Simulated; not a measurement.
What moves the pressure of BeSe?

```yaml
crystal:
  lattice:
    - [0.00000, 2.58854, 2.58854]
    - [2.58854, 0.00000, 2.58854]
    - [2.58854, 2.58854, 0.00000]
  atoms:
    - { symbol: Be, position: [0.00000, 0.00000, 0.00000] }
    - { symbol: Se, position: [0.25000, 0.25000, 0.25000] }
```

Atoms are numbered in the order listed.

The cell was built from the zincblende type and relaxed in the same program, and has space group F-43m; it needn't be a known or the stable phase.

Level of theory: DFT, PBE, all-electron LAPW, scalar-relativistic.

Numerical set-up: a Γ-centred 14×14×14 k mesh, Fermi–Dirac smearing of 0.05 eV, basis error target 1 meV/atom, no spin polarisation.

In this reference run the pressure is 0.0 GPa (positive in compression). Each change below is made alone, on the same k mesh, with fractional coordinates held unless an atom is moved; x, y and z are the Cartesian axes.

(1) Order the changes by the shift of the pressure, most negative first.
A. spin-orbit coupling on
B. volume scaled by 0.98
C. no relativity
D. functional pbesol
E. functional r2scan
F. functional lda

Answers

(1) F (-4.2 GPa), D (-2.1 GPa), E (-0.7 GPa), A (0.0 GPa), C (+0.3 GPa), B (+1.6 GPa).

Cost: 7 timed runs behind this (inputs of 2 atoms) needed 17 s to 1.8 min of wall time each (median 19 s), on one thread (processor not recorded). The program was a development build.
